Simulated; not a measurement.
## What a trial cell of VH relaxes into

The calculation used an electronic-structure code, DFT PBE, scalar-relativistic, plane waves, PAW. Cutoff 420 eV, Γ-centred k mesh, Gaussian smearing, no spin polarisation in the final step.

VH was placed on the zinc blende structure type (F-43m, No. 216), with V in place of Zn, H in place of S, at a guessed volume.

```yaml
crystal:
  lattice:
    - [0.00000, 2.00097, 2.00097]
    - [2.00097, 0.00000, 2.00097]
    - [2.00097, 2.00097, 0.00000]
  atoms:
    - { symbol: V, position: [0.00000, 0.00000, 0.00000] }
    - { symbol: H, position: [0.75000, 0.75000, 0.75000] }
```

Cell and atoms relax at zero pressure; the relaxation can't lower the symmetry of the start. After a coarse first stage the cell is made exact in the group found at 0.06 Å.

The zero of energy is the elements' standard structures at the same level (H₂ as a molecule); no fitted shifts are applied.

**Question.** What does it relax into?

**Answer.** It keeps F-43m (No. 216). The result has the zinc blende structure. Conventional cell: a = 4.068 Å. V is coordinated by 4 H at 1.76 Å; around H lie 4 V at 1.76 Å.

```
V H
1.0
     0.00000    2.03400    2.03400
     2.03400    0.00000    2.03400
     2.03400    2.03400    0.00000
V H
1 1
Direct
  0.00000 0.00000 0.00000
  0.75000 0.75000 0.75000
```

**Question.** What are its volume, energy, density and gap?

**Answer.** The volume per atom is 8.41 Å³ and the density is 5.13 g/cm³. The energy over the elements is -0.06 eV/atom and the gap on the 24×24×24 mesh is 0 eV (a metal).

The final run used a 24×24×24 mesh on its 2-atom cell and 0.10 eV smearing. The k mesh leaves about 4 meV/atom of noise in metals. A structure relaxed within its symmetry needn't be a true minimum.

Cost: 3 runs of about 0.37 core-minutes in all, on Intel Xeon 6975P-C (Granite Rapids) (shared hosts).